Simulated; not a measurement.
A sheet of Sc$_{2}$CO$_{2}$ under strain

A free-standing layer, 5 atoms in a cell of 3.351 × 3.351 Å at 120° (terminated MXene, hcp type), 4.08 Å between its outer nuclei, built from a prototype, its stability not tested in these runs. The program: PBE+D3(BJ), PAW, 420 eV, 9×9×1 mesh. It is strained by x per cent equally along both axes, atoms relaxed; y is the tensile stress along x per length. The small cell can't ripple, as a free sheet would under compression.

```
x (%) y (N/m)
 -4.0   -13.33
 -2.0        ?
  0.0     0.00
  2.0     5.36
  4.0     9.89
  7.0    15.22
```

Fit y = c1 x + c2 x² to the other rows, give the stiffness, and predict the missing row.

Least squares on the rows shown. y = 2.9064 x − 0.10515 x². The stiffness C11 + C12 is 100 c1 = 291 N/m, and the parabola would peak at x = 14 %, far outside the rows, so that is no strength. At x = -2.0 the fit asked for gives -6.23 N/m. The run gave -6.24 N/m, so the fit is 0.01 N/m too high, within the rms miss on the fitted rows (0.04 N/m).

Wall-clock times with 5 atoms in the input, where recorded: PBE+D3(BJ) cell relaxation, 9.2 s; PBE+D3(BJ) relaxation (5 runs), 30 to 38 s each. They ran on one thread (processor not recorded). The times give a sense of scale, and aren't a controlled comparison. The program was a development build.
